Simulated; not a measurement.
Two states of MnSbAs

```
CELL_PARAMETERS angstrom
4.16171 -0.01950 -0.00040
-0.01950 4.14614 -0.04744
-0.00074 -0.08695 7.56275
ATOMIC_POSITIONS crystal
As 0.02081 0.46888 0.18218
As 0.47270 0.98421 0.80470
Mn 0.99236 0.98125 0.01257
Mn 0.57893 0.49420 0.99363
Sb 0.04672 0.45044 0.63721
Sb 0.46589 0.98300 0.35191
```

Single point with PBE. Cutoff 420 eV, PAW datasets, 4×4×3 (shifted by 0.5, 0.5, 0.5 steps) k mesh, fermi-dirac filling (width 0.1 eV).

State A: Mn3 up, Mn4 down (collinear spin). State B: Mn3 up, Mn4 up (collinear spin).

Problem. Compare the two self-consistent states.

Solution. State A is lower by 12.5 meV an atom at zero smearing.

```csv
state,free energy (meV/atom),largest moment in a small sphere (μB),net moment (μB/cell),gap on mesh (eV),pressure (GPa),largest force (eV/Å)
A,0.0,3.09,0.13,metal,-1.7,1.54
B,12.2,3.02,6.38,metal,-1.9,1.59
```

Origin: a cell with some sites substituted, so it need not be a known compound. Caveats: the k mesh is coarse if the cell is a metal; atoms or cell far from equilibrium.

Timing: of two timed runs behind this (inputs of 6 atoms), the shorter took 61 s of wall time and the longer 83 s, on one thread (processor not recorded). The program was a development build.
